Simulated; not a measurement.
Ba2SO as one 4-atom ordering (P4/mmm) on the rocksalt lattice, relaxed with r2SCAN. The symmetry is P4/mmm (No. 123, tetragonal); a = 4.293 Å, c = 6.078 Å in the conventional setting, 28.00 Å³ an atom. O has 6 Ba at 3.04 Å; Ba has 4 S at 3.04 Å and 2 O at 3.04 Å; S has 6 Ba at 3.04 Å; Ba has 4 O at 3.04 Å and 2 S at 3.04 Å.

```xyz
4
Lattice="4.2930 0.0000 0.0000 0.0000 4.2930 0.0000 0.0000 0.0000 6.0775" Properties=species:S:1:pos:R:3 pbc="T T T"
O     0.0000    0.0000    0.0000
Ba    0.0000    0.0000    3.0388
S     2.1465    2.1465    3.0388
Ba    2.1465    2.1465    0.0000
```

3 runs of the program on this cell differ in the functional (and in the settings that go with it). Levels are in eV from each run's valence top; v1 is the last filled band, c1 the first empty one.

Run A, mean stress -0.4 GPa (compression positive):
```
point     v2     v1    c1    c2
    Γ   0.00   0.00  3.48  4.78
    X  -0.65  -0.20  5.62  6.72
    M  -0.05   0.00  3.63  3.63
    Z  -0.06  -0.06  3.85  5.16
```

Run B, mean stress +0.4 GPa (compression positive):
```
point     v2     v1    c1    c2
    Γ   0.00   0.00  1.64  2.88
    X  -0.59  -0.20  3.63  4.65
    M  -0.05   0.00  1.78  1.78
    Z  -0.06  -0.06  1.99  3.17
```

Run C, mean stress -0.4 GPa (compression positive):
```
point     v2     v1    c1    c2
    Γ   0.00   0.00  2.75  4.08
    X  -0.63  -0.19  4.87  5.97
    M  -0.05   0.00  2.91  2.91
    Z  -0.06  -0.06  3.11  4.42
```

**Question.** Match the runs to PBE, HSE06, PBE0.

**Answer.** A is PBE0, B is PBE, C is HSE06. In order of the gap: PBE 1.64, HSE06 2.75, PBE0 3.48 eV.

(Calculated; spin-unpolarised; the phase may be known or hypothetical.)

The runs are scalar-relativistic, without spin-orbit coupling.

The program warns that its thresholds are loose for a hybrid's stress.

The meshes of the hybrids are coarse, so their gaps aren't converged to the digits shown.

Wall-clock times with 4 atoms in the input: PBE band structure, 8.9 s; PBE relaxation, 23 s; r2SCAN relaxation, 34 s; PBE0 single point, 2.9 min; HSE06 single point, 2.9 min. They ran on 2 threads (processor not recorded). This isn't a like-for-like benchmark. The program was a development build.
